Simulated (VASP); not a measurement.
# SnO₂: A learned difference between two levels of theory, by structures for the difference

SnO₂, Pnnm (no. 58), 24 atoms in the cell. PBE, delta-learned machine-learned force field; PAW potentials Sn, O (PBE set).

| Structures for the difference | Force error with the learned difference (meV/Å) | Force error of the base level alone (meV/Å) | Time for a frame with the difference (s) | Time for a frame at the target level (s) | Time (s) |
|---|---|---|---|---|---|
| 8 | 3.2 | 53.0 | 24.9 | 79.6 | 1944 |
| 30 | 3.0 | 53.0 | 24.0 | 78.5 | 4244 |

## Input of the first row

INCAR.step1:
```
SYSTEM = SnO2
PREC = Normal
ENCUT = 520
EDIFF = 1E-6
ISMEAR = 0
SIGMA = 0.05
ALGO = Normal
LREAL = Auto
LASPH = .TRUE.
NELM = 80
NELMIN = 4
LWAVE = .FALSE.
LCHARG = .FALSE.
GGA = PE
KPAR = 4
IBRION = 11
ISIF = 2
NSW = 8
ISYM = 0
```

INCAR.step2, as INCAR.step1 but for:
```
- GGA = PE
+ METAGGA = R2SCAN
+ LMIXTAU = .TRUE.
```

INCAR.step3:
```
SYSTEM = SnO2
ML_LMLFF = .TRUE.
ML_MODE = select
ML_ICRITERIA = 0
ML_CTIFOR = 0.002
LWAVE = .FALSE.
LCHARG = .FALSE.
```

INCAR.step4:
```
SYSTEM = SnO2
ML_LMLFF = .TRUE.
ML_MODE = refit
LWAVE = .FALSE.
LCHARG = .FALSE.
```

INCAR.step7:
```
SYSTEM = SnO2
PREC = Normal
ENCUT = 520
EDIFF = 1E-6
ISMEAR = 0
SIGMA = 0.05
ALGO = Normal
LREAL = Auto
LASPH = .TRUE.
NELM = 80
NELMIN = 4
LWAVE = .FALSE.
LCHARG = .FALSE.
GGA = PE
KPAR = 4
IBRION = 11
ISIF = 2
NSW = 8
ISYM = 0
ML_LMLFF = .TRUE.
ML_MODE = delta
ML_OUTPUT_MODE = 1
```

KPOINTS.step1:
```
k-points
0
Monkhorst-Pack
  2 2 2
```

KPOINTS.step3:
```
k-points
0
Gamma
  1 1 1
```

POSCAR.fr.step1:
```
  0.964686207794    0.994096252874    0.988352199785
  0.963156573251    0.007358741998    0.485960141892
  0.473880030076    0.513047542666    0.995286276566
  0.476926177373    0.507988319586    0.496437368214
  0.462674852619    0.012133100136    0.234983148356
  0.473415531207    0.005722987691    0.733865299963
  0.975073391605    0.503079431084    0.244174888759
  0.963897467580    0.512327399735    0.734095719411
  0.664761240104    0.000737986216    0.990043885834
  0.662230664014    0.974075249365    0.484928689253
  0.160514435622    0.507807526664    0.993779823069
  0.167239973092    0.488487269849    0.493650950019
  0.489406872509    0.311320887208    0.247041747853
  0.478077363253    0.313688799076    0.737867761444
  0.969374888394    0.808863712645    0.243828376583
  0.972706215146    0.815127840670    0.725289016659
  0.476809989175    0.694974363067    0.249327245163
  0.473347281761    0.696385889966    0.735285970033
  0.967239863884    0.192737478507    0.236438141342
  0.954106581054    0.196512861935    0.746854194803
  0.271030408668    0.029832096837    0.975674529907
  0.272650071737    0.017002639176    0.489195056249
  0.781631075111    0.525564016518    0.993138890204
  0.783082161745    0.520073540148    0.487968702143

  0.958703718281    0.988815342743    0.000093287522
  0.962186175958    0.998522122176    0.509833460210
  0.469261235299    0.502007875155    0.979993787118
  0.473972937360    0.502676487500    0.486244921642
  0.455689738775    0.013087684049    0.244065839056
  0.454474029097    0.006718185659    0.741986840909
  0.959354600043    0.502779835843    0.239879645812
  0.984002235387    0.489692078453    0.724763089730
  0.659713222082    0.004448320715    0.010187236638
  0.659159845132    0.998803100626    0.478133250403
  0.167938155922    0.553137075144    0.985100159298
  0.170533889344    0.516201324292    0.496461679874
  0.454361680703    0.309617415840    0.245012909059
  0.478626368376    0.315958510191    0.742666814655
  0.970699886879    0.808022274559    0.274659919499
  0.957576349185    0.807991440404    0.741839097547
  0.465356481763    0.712675709431    0.241445288649
  0.471616668030    0.688105601576    0.743219973929
  0.945174213176    0.189119021838    0.249194925703
  0.941663286655    0.196930323653    0.727424466773
  0.263770505050    0.004428455493    0.010934150209
  0.256397071498    0.034397174705    0.481023729364
  0.769484745121    0.505870190902    0.971235265384
  0.771225135771    0.502458058945    0.512356561840

  0.967968592769    0.032151524078    0.974009214348
  0.988225491704    0.994864058878    0.476000499228
  0.473366192682    0.482194845588    0.978806491903
  0.479197051450    0.501091746847    0.452286219119
  0.488896276325    0.948907830453    0.228572947512
  0.437163384227    0.001060142143    0.720885040289
  0.951620884186    0.487037459745    0.206431252499
  0.968160756656    0.509942483401    0.720839351897
  0.676265726733    0.018707303881    0.978617868445
  0.679209263706    0.998393818441    0.477782752901
  0.153295711955    0.502459481092    0.959223038135
  0.138848106770    0.491607123392    0.490466138325
  0.490809438266    0.300783054635    0.217724126463
  0.442087748791    0.303382630644    0.707659443403
  0.003356737718    0.817648394217    0.206675389414
  0.976654526852    0.806477966659    0.741764850970
  0.465150362220    0.684425463778    0.222503596506
  0.486588072086    0.706840798829    0.706504149040
  0.970728957447    0.218817125832    0.244276512629
  0.996902996349    0.192248432499    0.741008465190
  0.294159317046    0.014446173942    0.966419643457
  0.291799776322    0.031986977277    0.479507448651
  0.742896323970    0.545117074912    0.958572715302
  0.770892179120    0.520245141442    0.485444839537

[... 45 lines left out ...]
  0.291118766932    0.032634900828    0.940647091853
  0.248485620603    0.036503589006    0.438898683289
  0.767575007836    0.538804696589    0.948529034826
  0.793626470633    0.546592687789    0.439078290407

  0.002794534978    0.022681052760    0.896185098957
  0.966101930632    0.042712457071    0.395236918065
  0.457191720202    0.553021021440    0.938691147171
  0.461277029835    0.535057967673    0.457997051432
  0.521059617448    0.072657666064    0.145665503085
  0.506467324323    0.017074237957    0.676345952019
  0.975401679384    0.552727980846    0.188492064196
  0.998677998374    0.508632074366    0.657737015120
  0.754837966646    0.064122501475    0.903732059427
  0.682107589725    0.034622699035    0.464130016381
  0.182758624991    0.525135719998    0.025610526487
  0.198858983884    0.561792716207    0.466739809528
  0.510561372440    0.344897609529    0.168427833425
  0.516825912012    0.302901061289    0.669294477414
  0.969086372121    0.854313098557    0.209760074418
  0.930453237304    0.827089139542    0.660108522258
  0.465716953518    0.791418429981    0.193212600091
  0.415262204359    0.739925058042    0.688618014682
  0.947184520990    0.191429576860    0.175632366945
  0.990107595143    0.282430640737    0.695079566017
  0.300263817971    0.069954563166    0.922823400359
  0.300112725671    0.017247281603    0.461234732706
  0.756332243462    0.595179473319    0.889700541988
  0.777961547456    0.561397414039    0.416980512112

  0.056107263316    0.919167256487    0.960341240877
  0.028323565772    0.024728935693    0.480452090442
  0.488043434947    0.474082792991    0.939235606585
  0.494179183226    0.596030913913    0.427282406652
  0.538091391440    0.021387733448    0.153968372560
  0.544589105170    0.039209841037    0.657384755590
  0.000136298278    0.450160299034    0.168137399022
  0.020177908957    0.525963441696    0.660306703679
  0.736908489245    0.026781227426    0.923102474495
  0.718369639826    0.983603486283    0.430752081174
  0.211433521488    0.553503093102    0.930270009093
  0.222842392669    0.490513013389    0.422151193807
  0.539598035530    0.360791273653    0.204786367773
  0.470295677984    0.356265215488    0.664019548727
  0.173178292485    0.779910143398    0.271433640629
  0.983414350071    0.817972937913    0.680166143849
  0.482493158725    0.713776371998    0.171622075960
  0.520258914340    0.729393643778    0.685242984954
  0.029583234950    0.160787411080    0.176377188151
  0.009159346377    0.240814492256    0.696233170238
  0.337151422787    0.046388700311    0.917300230629
  0.331372982999    0.007302307164    0.461206516340
  0.808784906591    0.537849937341    0.943893179509
  0.841255095038    0.490568926054    0.417343194989
```

POSCAR.fr.step2:
```
  0.964686207794    0.994096252874    0.988352199785
  0.963156573251    0.007358741998    0.485960141892
  0.473880030076    0.513047542666    0.995286276566
  0.476926177373    0.507988319586    0.496437368214
  0.462674852619    0.012133100136    0.234983148356
  0.473415531207    0.005722987691    0.733865299963
  0.975073391605    0.503079431084    0.244174888759
  0.963897467580    0.512327399735    0.734095719411
  0.664761240104    0.000737986216    0.990043885834
  0.662230664014    0.974075249365    0.484928689253
  0.160514435622    0.507807526664    0.993779823069
  0.167239973092    0.488487269849    0.493650950019
  0.489406872509    0.311320887208    0.247041747853
  0.478077363253    0.313688799076    0.737867761444
  0.969374888394    0.808863712645    0.243828376583
  0.972706215146    0.815127840670    0.725289016659
  0.476809989175    0.694974363067    0.249327245163
  0.473347281761    0.696385889966    0.735285970033
  0.967239863884    0.192737478507    0.236438141342
  0.954106581054    0.196512861935    0.746854194803
  0.271030408668    0.029832096837    0.975674529907
  0.272650071737    0.017002639176    0.489195056249
  0.781631075111    0.525564016518    0.993138890204
  0.783082161745    0.520073540148    0.487968702143

  0.958703718281    0.988815342743    0.000093287522
  0.962186175958    0.998522122176    0.509833460210
  0.469261235299    0.502007875155    0.979993787118
  0.473972937360    0.502676487500    0.486244921642
  0.455689738775    0.013087684049    0.244065839056
  0.454474029097    0.006718185659    0.741986840909
  0.959354600043    0.502779835843    0.239879645812
  0.984002235387    0.489692078453    0.724763089730
  0.659713222082    0.004448320715    0.010187236638
  0.659159845132    0.998803100626    0.478133250403
  0.167938155922    0.553137075144    0.985100159298
  0.170533889344    0.516201324292    0.496461679874
  0.454361680703    0.309617415840    0.245012909059
  0.478626368376    0.315958510191    0.742666814655
  0.970699886879    0.808022274559    0.274659919499
  0.957576349185    0.807991440404    0.741839097547
  0.465356481763    0.712675709431    0.241445288649
  0.471616668030    0.688105601576    0.743219973929
  0.945174213176    0.189119021838    0.249194925703
  0.941663286655    0.196930323653    0.727424466773
  0.263770505050    0.004428455493    0.010934150209
  0.256397071498    0.034397174705    0.481023729364
  0.769484745121    0.505870190902    0.971235265384
  0.771225135771    0.502458058945    0.512356561840

  0.967968592769    0.032151524078    0.974009214348
  0.988225491704    0.994864058878    0.476000499228
  0.473366192682    0.482194845588    0.978806491903
  0.479197051450    0.501091746847    0.452286219119
  0.488896276325    0.948907830453    0.228572947512
  0.437163384227    0.001060142143    0.720885040289
  0.951620884186    0.487037459745    0.206431252499
  0.968160756656    0.509942483401    0.720839351897
  0.676265726733    0.018707303881    0.978617868445
  0.679209263706    0.998393818441    0.477782752901
  0.153295711955    0.502459481092    0.959223038135
  0.138848106770    0.491607123392    0.490466138325
  0.490809438266    0.300783054635    0.217724126463
  0.442087748791    0.303382630644    0.707659443403
  0.003356737718    0.817648394217    0.206675389414
  0.976654526852    0.806477966659    0.741764850970
  0.465150362220    0.684425463778    0.222503596506
  0.486588072086    0.706840798829    0.706504149040
  0.970728957447    0.218817125832    0.244276512629
  0.996902996349    0.192248432499    0.741008465190
  0.294159317046    0.014446173942    0.966419643457
  0.291799776322    0.031986977277    0.479507448651
  0.742896323970    0.545117074912    0.958572715302
  0.770892179120    0.520245141442    0.485444839537

[... 45 lines left out ...]
  0.291118766932    0.032634900828    0.940647091853
  0.248485620603    0.036503589006    0.438898683289
  0.767575007836    0.538804696589    0.948529034826
  0.793626470633    0.546592687789    0.439078290407

  0.002794534978    0.022681052760    0.896185098957
  0.966101930632    0.042712457071    0.395236918065
  0.457191720202    0.553021021440    0.938691147171
  0.461277029835    0.535057967673    0.457997051432
  0.521059617448    0.072657666064    0.145665503085
  0.506467324323    0.017074237957    0.676345952019
  0.975401679384    0.552727980846    0.188492064196
  0.998677998374    0.508632074366    0.657737015120
  0.754837966646    0.064122501475    0.903732059427
  0.682107589725    0.034622699035    0.464130016381
  0.182758624991    0.525135719998    0.025610526487
  0.198858983884    0.561792716207    0.466739809528
  0.510561372440    0.344897609529    0.168427833425
  0.516825912012    0.302901061289    0.669294477414
  0.969086372121    0.854313098557    0.209760074418
  0.930453237304    0.827089139542    0.660108522258
  0.465716953518    0.791418429981    0.193212600091
  0.415262204359    0.739925058042    0.688618014682
  0.947184520990    0.191429576860    0.175632366945
  0.990107595143    0.282430640737    0.695079566017
  0.300263817971    0.069954563166    0.922823400359
  0.300112725671    0.017247281603    0.461234732706
  0.756332243462    0.595179473319    0.889700541988
  0.777961547456    0.561397414039    0.416980512112

  0.056107263316    0.919167256487    0.960341240877
  0.028323565772    0.024728935693    0.480452090442
  0.488043434947    0.474082792991    0.939235606585
  0.494179183226    0.596030913913    0.427282406652
  0.538091391440    0.021387733448    0.153968372560
  0.544589105170    0.039209841037    0.657384755590
  0.000136298278    0.450160299034    0.168137399022
  0.020177908957    0.525963441696    0.660306703679
  0.736908489245    0.026781227426    0.923102474495
  0.718369639826    0.983603486283    0.430752081174
  0.211433521488    0.553503093102    0.930270009093
  0.222842392669    0.490513013389    0.422151193807
  0.539598035530    0.360791273653    0.204786367773
  0.470295677984    0.356265215488    0.664019548727
  0.173178292485    0.779910143398    0.271433640629
  0.983414350071    0.817972937913    0.680166143849
  0.482493158725    0.713776371998    0.171622075960
  0.520258914340    0.729393643778    0.685242984954
  0.029583234950    0.160787411080    0.176377188151
  0.009159346377    0.240814492256    0.696233170238
  0.337151422787    0.046388700311    0.917300230629
  0.331372982999    0.007302307164    0.461206516340
  0.808784906591    0.537849937341    0.943893179509
  0.841255095038    0.490568926054    0.417343194989
```

6 further input files aren't shown.

Commands (each step's output is kept before the next begins):
```
cat potpaw_PBE.64/Sn/POTCAR potpaw_PBE.64/O/POTCAR > POTCAR
# POSCAR.fr: 7 further structures after the one in POSCAR, taken evenly from ML_AB
cp INCAR.step1 INCAR
cp KPOINTS.step1 KPOINTS
cp POSCAR.step1 POSCAR
mpirun -np 4 vasp_std < POSCAR.fr > vasp.out
# POSCAR.fr: 7 further structures after the one in POSCAR, taken evenly from ML_AB
cp INCAR.step2 INCAR
mpirun -np 4 vasp_std < POSCAR.fr > vasp.out
# ML_AB written from the two interactive runs: energies, forces and stresses of the target level less those of the base level
cp INCAR.step3 INCAR
cp KPOINTS.step3 KPOINTS
cp POSCAR.step3 POSCAR
mpirun -np 4 vasp_gam > vasp.out
cp ML_ABN ML_AB
cp INCAR.step4 INCAR
mpirun -np 4 vasp_gam > vasp.out
# POSCAR.test: 7 further structures after the one in POSCAR, taken evenly from XDATCAR of a force-field run
cp INCAR.step1 INCAR
cp KPOINTS.step1 KPOINTS
cp POSCAR.step5 POSCAR
mpirun -np 4 vasp_std < POSCAR.test > vasp.out
# POSCAR.test: 7 further structures after the one in POSCAR, taken evenly from XDATCAR of a force-field run
cp INCAR.step2 INCAR
mpirun -np 4 vasp_std < POSCAR.test > vasp.out
cp ML_FFN ML_FF
# POSCAR.test: 7 further structures after the one in POSCAR, taken evenly from XDATCAR of a force-field run
cp INCAR.step7 INCAR
mpirun -np 4 vasp_std < POSCAR.test > vasp.out
```

Changes of the last row against the first:
```
(steps 1 and 2)
- NSW = 8
+ NSW = 30
```

VASP 6.6.1 took 1944 s on 4 cores (Intel Xeon Platinum 8259CL @ 2.50GHz (Skylake/Cascade Lake)), a shared host.
